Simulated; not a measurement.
An ordered 8-atom cell of CuScO2 on the rocksalt lattice (I4_1/amd) (it has left that coordination), relaxed with r2SCAN. It is tetragonal, I4_1/amd (No. 141); a = 4.143 Å, c = 10.368 Å in the conventional setting, 11.12 Å³ an atom. Cu has 4 O at 2.12 Å; O has 2 Cu at 2.12 Å and 3 Sc at 2.12–2.16 Å; Sc has 6 O at 2.12–2.16 Å.

3 runs of the program on this cell differ in the functional (and in the settings that go with it). Levels are in eV from each run's valence top; v1 is the last filled band, c1 the first empty one.

Run A, mean stress 0.0 GPa (compression positive):
```
point     v4     v3     v2     v1    c1    c2
    Γ  -1.48  -1.43  -1.32  -1.19  0.38  2.25
    X  -1.28  -1.28  -0.13  -0.13  2.97  2.97
    P  -1.28  -1.28  -0.16  -0.16  2.81  2.81
    N  -1.56  -1.45  -0.91  -0.73  2.49  2.70
```

Run B, mean stress +0.5 GPa (compression positive):
```
point     v4     v3     v2     v1    c1    c2
    Γ  -1.66  -1.66  -1.56  -1.50  1.70  3.75
    X  -1.43  -1.43  -0.11  -0.11  4.51  4.51
    P  -1.43  -1.43  -0.14  -0.14  4.29  4.29
    N  -1.70  -1.57  -1.06  -0.88  3.99  4.28
```

Run C, mean stress +4.1 GPa (compression positive):
```
point     v4     v3     v2     v1    c1    c2
    Γ  -1.45  -1.40  -1.32  -1.19  0.07  2.04
    X  -1.30  -1.30  -0.14  -0.14  2.72  2.72
    P  -1.30  -1.30  -0.18  -0.18  2.57  2.57
    N  -1.52  -1.45  -0.91  -0.75  2.21  2.45
```

Task: Match the runs to PBE, r2SCAN, HSE06.

Result: A is r2SCAN, B is HSE06, C is PBE. In order of the gap: PBE 0.07, r2SCAN 0.38, HSE06 1.70 eV. The stress vanishes for r2SCAN, which relaxed the cell.

(Calculated; spin-unpolarised; the phase may be known or hypothetical.)

The program warns that its thresholds are loose for a hybrid's stress.

Gaps or overlaps of about a tenth of an eV are at the limit of these meshes: between the points read a gap can be smaller or closed.

Wall-clock times with 8 atoms in the input: PBE band structure, 8.8 s on 2 threads; r2SCAN single point, 13 s on 2 threads; r2SCAN relaxation, 46 s on 2 threads; PBE relaxation, 82 s on 2 threads; HSE06 single point, 4.8 min on one NVIDIA H100 GPU, with 2 threads. They ran on 2 threads of AMD EPYC 7R13 (Zen 3), plus one NVIDIA H100 GPU for one of the runs. The times give a sense of scale, and aren't a controlled comparison. The hosts were shared, so the times are rough. The program was a development build.
